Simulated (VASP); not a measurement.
# PtSe2 in VASP: a series of runs

One slab, PtSe2, is run at these levels: PBE+D3(BJ); tasks: single point.

Everything below comes from runs of VASP 6.6.1. Logs are shortened: lines on timing, memory, paths and dates and some standing lists are left out, and cuts for length are marked.

### 1 Starting point

The cell holds a slab with vacuum, 3 atoms: a = 3.706 Å, b = 3.706 Å, c = 32.000 Å, α = 90.00°, β = 90.00°, γ = 120.00°.

The cell was built by a generator and needn't be a form met in nature.

### 2 Single point, PBE+D3(BJ)

INCAR reads:

```
SYSTEM = PtSe2
PREC     = Accurate       ! precision mode
ENCUT    = 520            ! plane-wave cutoff, eV
EDIFF    = 1E-6           ! SCF threshold, eV
ISMEAR   = 0              ! smearing method
SIGMA    = 0.02           ! smearing width, eV
LREAL    = .FALSE.        ! projectors in reciprocal space
LASPH    = .TRUE.         ! aspherical terms in the spheres
NELM     = 60             ! most SCF steps
ALGO     = Normal         ! electronic algorithm
ISIF     = 2              ! what is computed and relaxed
LWAVE    = .FALSE.        ! write WAVECAR
LCHARG   = .FALSE.        ! write CHGCAR
LDIPOL   = .TRUE.       
IDIPOL   = 3            
DIPOL    = 0.5 0.5 0.500
GGA      = PE             ! functional
IVDW     = 12             ! dispersion correction
NBANDS   = 18             ! bands
```

KPOINTS reads:

```
regular mesh
0
G
  9 9 1
  0 0 0
```

POSCAR reads:

```
PtSe2
1.0
    3.7061791798      0.0000000000      0.0000000000
   -1.8530895899      3.2096453207      0.0000000000
    0.0000000000      0.0000000000     32.0000000000
Pt Se
1 2
Direct
    0.0000000000      0.0000000000      0.5000000000
    0.3333333333      0.6666666667      0.5414078413
    0.6666666667      0.3333333333      0.4585921587
```

Potentials or basis: VASP PAW PBE potentials, release 64 (Pt, Se).

The run is started by

```bash
> cat potpaw_PBE.64/Pt/POTCAR potpaw_PBE.64/Se/POTCAR > POTCAR
> mpirun -np 1 vasp_std > vasp.out
```

OUTCAR:

```text
SYSTEM = PtSe2
   PREC = Accurate
   ENCUT = 520
   EDIFF = 1E-6
   ISMEAR = 0
   LREAL = .FALSE.
   LASPH = .TRUE.
   NELM = 60
   ISIF = 2
   GGA = PE
   IVDW = 12
 IVDW          = 12

 ion  position               nearest neighbor table
   1  0.000  0.000  0.500-   2 2.52   3 2.52   3 2.52   2 2.52   3 2.52   2 2.52
   2  0.333  0.667  0.541-   1 2.52   1 2.52   1 2.52
   3  0.667  0.333  0.459-   1 2.52   1 2.52   1 2.52

  LATTYP: Found a hexagonal cell.
 ALAT       =     3.7061791798
 C/A-ratio  =     8.6342290665

  Lattice vectors:

 A1 = (   3.7061791798,   0.0000000000,   0.0000000000)
 A2 = (  -1.8530895899,   3.2096453207,   0.0000000000)
 A3 = (   0.0000000000,   0.0000000000,  32.0000000000)

Analysis of symmetry for initial positions (statically):
=====================================================================
 Subroutine PRICEL returns:
 Original cell was already a primitive cell.

 Routine SETGRP: Setting up the symmetry group for a
 hexagonal supercell.

 Subroutine GETGRP returns: Found 12 space group operations
 (whereof 12 operations were pure point group operations)
 out of a pool of 24 trial point group operations.

The static configuration has the point symmetry D_3d.

Analysis of symmetry for dynamics (positions and initial velocities):
=====================================================================
 Subroutine PRICEL returns:
 Original cell was already a primitive cell.

 Routine SETGRP: Setting up the symmetry group for a
 hexagonal supercell.

 Subroutine GETGRP returns: Found 12 space group operations
 (whereof 12 operations were pure point group operations)
 out of a pool of 24 trial point group operations.

The dynamic configuration has the point symmetry D_3d.

 Subroutine INISYM returns: Found 12 space group operations
 (whereof 12 operations are pure point group operations),
 and found     1 'primitive' translations

----------------------------------------------------------------------------------------

                                     Primitive cell

  volume of cell :     380.6567

  direct lattice vectors                    reciprocal lattice vectors
     3.706179180  0.000000000  0.000000000     0.269819658  0.155780452  0.000000000
    -1.853089590  3.209645321  0.000000000     0.000000000  0.311560905  0.000000000
     0.000000000  0.000000000 32.000000000     0.000000000  0.000000000  0.031250000

  length of vectors
     3.706179180  3.706179180 32.000000000     0.311560905  0.311560905  0.031250000

  position of ions in fractional coordinates (direct lattice)
[... 77 lines left out ...]
   TEBEG  =    0.0;   TEEND  =   0.0 temperature during run
   PSTRESS=    0.0 pullay stress
   NELECT =      22.0000    total number of electrons
   NUPDOWN=      -1.0000    fix difference up-down
   EMIN   =  10.00;   EMAX   =-10.00  energy-range for DOS
   EFERMI =   0.00;   METHOD = LEGACY
   ISMEAR =     0;   SIGMA  =   0.02  broadening in eV -4-tet -1-fermi 0-gaus
   EFERMI_NEDOS =   21; number of points for ismear=-14 and -15
   IALGO  =     38    algorithm
   IMIX   =      4    mixing-type and parameters
     AMIX     =   0.40;   BMIX     =  1.00
     AMIX_MAG =   1.60;   BMIX_MAG =  1.00
  volume/ion in A,a.u.               =     126.89       856.27
  Fermi-wavevector in a.u.,A,eV,Ry     =   0.632953  1.196107  5.450890  0.400629
  Thomas-Fermi vector in A             =   1.696444
   LORBIT       =      0    0 simple, 1 ext, 2 COOP (PROOUT), +10 PAW based schemes
   GGA     = PE    functional components
   LHFCALC =     F    Hartree Fock is set to
   AEXX    =    0.0000 exact exchange contribution
   IVDW    =    12    specifies the selected vdW correction
   LEPSILON=     F    determine dielectric tensor
   LRPA    =     F    only Hartree local field effects (RPA)
 non-spin polarized calculation
 Gauss-broadening in eV      SIGMA  =   0.02
  energy-cutoff  :      520.00
  volume of cell :      380.66
 maximum number of plane-waves:     10282
 NGX is ok and might be reduce to    28
   NGX = 13   NGY = 13   NGZ =119

 dipolmoment           0.000000      0.000000      0.000000 electrons x Angstroem

 number of electron      21.9999999 magnetization

 dipolmoment           0.000000      0.000000     -0.000000 electrons x Angstroem

 Free energy of the ion-electron system (eV)
  ---------------------------------------------------
  ext. energy  EPLUGINS =         0.00000000
  ---------------------------------------------------
  free energy    TOTEN  =       -14.28712019 eV

  energy without entropy =      -14.28712019  energy(sigma->0) =      -14.28712019

 E-fermi :  -3.7537     XC(G=0):  -2.1328

 val. band max:       -3.8782309840   @ k =   0.0000   0.0000   0.0000
 cond. band min:      -2.5273340511   @ k =   0.2222   0.0000   0.0000
 fundamental gap:      1.3508969329
 Fermi energy:        -3.7536552332

 k-point     1 :       0.0000    0.0000    0.0000
  band No.  band energies     occupation
      1     -17.9252      2.00000
      2     -16.1616      2.00000
      3      -9.0335      2.00000
      4      -8.9727      2.00000
      5      -8.9727      2.00000
      6      -6.7604      2.00000
[... 229 lines left out ...]
      5      -8.7891      2.00000
      6      -7.3570      2.00000
[... 10 lines left out ...]
     17       4.8969      0.00000
     18       5.1336      0.00000

------------------------ aborting loop because EDIFF is reached ----------------------------------------

 vacuum level on the upper side and lower side of the slab       (xc-potential included)        -0.089        -0.089

 Edisp (eV)   -0.89611

 E8    (eV) :    -0.4117

  FORCE on cell =-STRESS in cart. coord.  units (eV):
  Direction    XX          YY          ZZ          XY          YZ          ZX
  --------------------------------------------------------------------------------------
  -------------------------------------------------------------------------------------
  Total      -0.00966    -0.00966    -0.01897     0.00000     0.00000     0.00000
  in kB      -0.04066    -0.04066    -0.07985     0.00000     0.00000     0.00000
  external pressure =       -0.05 kB  Pullay stress =        0.00 kB

 VOLUME and BASIS-vectors are now :
 -----------------------------------------------------------------------------
  energy-cutoff  :      520.00
  volume of cell :      380.66
      direct lattice vectors                 reciprocal lattice vectors
     3.706179180  0.000000000  0.000000000     0.269819658  0.155780452  0.000000000
    -1.853089590  3.209645321  0.000000000     0.000000000  0.311560905  0.000000000
     0.000000000  0.000000000 32.000000000     0.000000000  0.000000000  0.031250000

 POSITION                                       TOTAL-FORCE (eV/Angst)
 -----------------------------------------------------------------------------------
      0.00000      0.00000     16.00000         0.000000      0.000000      0.000000
     -0.00000      2.13976     17.32505        -0.000000      0.000000     -0.001392
      1.85309      1.06988     14.67495         0.000000      0.000000      0.001392
 -----------------------------------------------------------------------------------
    total drift:                               -0.000000     -0.000000     -0.000000

  FREE ENERGIE OF THE ION-ELECTRON SYSTEM (eV)
  ---------------------------------------------------
  free  energy   TOTEN  =       -15.1832281943 eV

  energy  without entropy=      -15.1832281943  energy(sigma->0) =      -15.18322819

 vacuum level on the upper side and lower side of the slab         1.702         1.702
```

It took 98 s on 1 thread of Intel Xeon 6975P-C (Granite Rapids), shared host; peak memory 0.49 GiB.

What came out:

```
Free energy                : -15.1832 eV
Band gap on the k mesh     : 1.35 eV, indirect (least direct gap 1.58 eV)
Dispersion energy per atom : -0.299 eV
```

Levels at points of the mesh, in eV from the valence-band top:
```tsv
k point	band 8	band 9	band 10	band 11	band 12	band 13	band 14	band 15
(0.00, 0.00, 0.00)	-1.31	-0.68	0.00	0.00	2.96	2.96	4.51	5.20
```

Caveat: spin-orbit coupling is left out, which moves the levels of the heavy elements. As with any semilocal functional, this PBE gap is likely too small.

### 3 Single point, PBE+D3(BJ)

This run uses another cell than the first one, of 112.42 Å³/atom, 0.886 times its volume.

INCAR reads:

```
SYSTEM = PtSe2
PREC = Accurate ; ENCUT = 520
EDIFF = 1E-6 ; ISMEAR = 0
SIGMA = 0.02 ; LREAL = .FALSE.
LASPH = .TRUE. ; NELM = 100
ALGO = Normal ; ISIF = 2
LWAVE = .FALSE. ; LCHARG = .FALSE.
LDIPOL = .TRUE. ; IDIPOL = 3
DIPOL = 0.5 0.5 0.500 ; GGA = PE
IVDW = 12 ; NBANDS = 18
```

KPOINTS reads:

```
Automatic mesh
0
G
  9 9 1
  0 0 0
```

POSCAR reads:

```
PtSe2
1.0
    3.4885305600      0.0000000000      0.0000000000
   -1.7442652800      3.0211560868      0.0000000000
    0.0000000000      0.0000000000     32.0000000000
Pt Se
1 2
Direct
    0.0000000000      0.0000000000      0.5000000000
    0.3333333333      0.6666666667      0.5462318091
    0.6666666667      0.3333333333      0.4537681909
```

Potentials or basis: VASP PAW PBE potentials, release 64 (Pt, Se).

The run is started by

```bash
> cat potpaw_PBE.64/Pt/POTCAR potpaw_PBE.64/Se/POTCAR > POTCAR
> mpirun -np 1 vasp_std > vasp.out
```

Wall time 78 s (1 thread of Intel Xeon 6975P-C (Granite Rapids), shared host); peak memory 0.49 GiB.

The run converged. Its results:

```
Free energy                : -14.9277 eV
Largest force              : 0.282 eV/Å
Band gap on the k mesh     : 0.65 eV, indirect (least direct gap 1.09 eV)
Dispersion energy per atom : -0.329 eV
```

Forces on the atoms (eV/Å):
```
Pt   0.000  0.000  0.000
Se   0.000  0.000 -0.282
Se   0.000  0.000  0.282
```

Levels at points of the mesh, in eV from the valence-band top:
```
           k point  band 9  band 10  band 11  band 12  band 13  band 14
(0.00, 0.00, 0.00)   -1.83     0.00     0.00     2.60     2.60     3.98
```

Caveat: spin-orbit coupling is left out, which moves the levels of the heavy elements.

### 4 Single point, PBE+D3(BJ)

INCAR reads:

```
  ALGO = Fast
  DIPOL = 0.5 0.5 0.500
  EDIFF = 1E-7
  ENCUT = 520
  GGA = PE
  IDIPOL = 3
  ISIF = 2
  ISMEAR = 0
  IVDW = 12
  LASPH = True
  LCHARG = True
  LDIPOL = True
  LELF = True
  LREAL = False
  LVACPOTAV = True
  LVHAR = True
  LWAVE = False
  NBANDS = 18
  NELM = 60
  PREC = Accurate
  SIGMA = 0.02
```

KPOINTS reads:

```
k-points
0
Gamma
  9 9 1
```

POSCAR reads:

```
PtSe2
1.0
    3.7061791798      0.0000000000      0.0000000000
   -1.8530895899      3.2096453207      0.0000000000
    0.0000000000      0.0000000000     32.0000000000
Pt Se
1 2
Direct
    0.0000000000      0.0000000000      0.5000000000
    0.3333333333      0.6666666667      0.5414078413
    0.6666666667      0.3333333333      0.4585921587
```

The run is started by

```bash
> cat potpaw_PBE.64/Pt/POTCAR potpaw_PBE.64/Se/POTCAR > POTCAR
> mpirun -np 1 vasp_std > vasp.out
```

It took 2.2 min on 1 thread of Intel Xeon 6975P-C (Granite Rapids), shared host; peak memory 0.48 GiB.

Results (log left out):

```yaml
Free_energy: -15.1832 eV
Band_gap_on_the_k_mesh: 1.35 eV, indirect (least direct gap 1.58 eV)
Dispersion_energy_per_atom: -0.299 eV
Ionisation_potential_of_the_upper_face: 5.65 eV
```

Levels at points of the mesh, in eV from the valence-band top:
| k point | band 7 | band 8 | band 9 | band 10 | band 11 | band 12 | band 13 | band 14 | band 15 | band 16 |
| --- | --- | --- | --- | --- | --- | --- | --- | --- | --- | --- |
| (0.00, 0.00, 0.00) | -2.88 | -1.31 | -0.68 | 0.00 | 0.00 | 2.96 | 2.96 | 4.51 | 5.21 | 5.58 |

Caveat: spin-orbit coupling is left out, which moves the levels of the heavy elements.
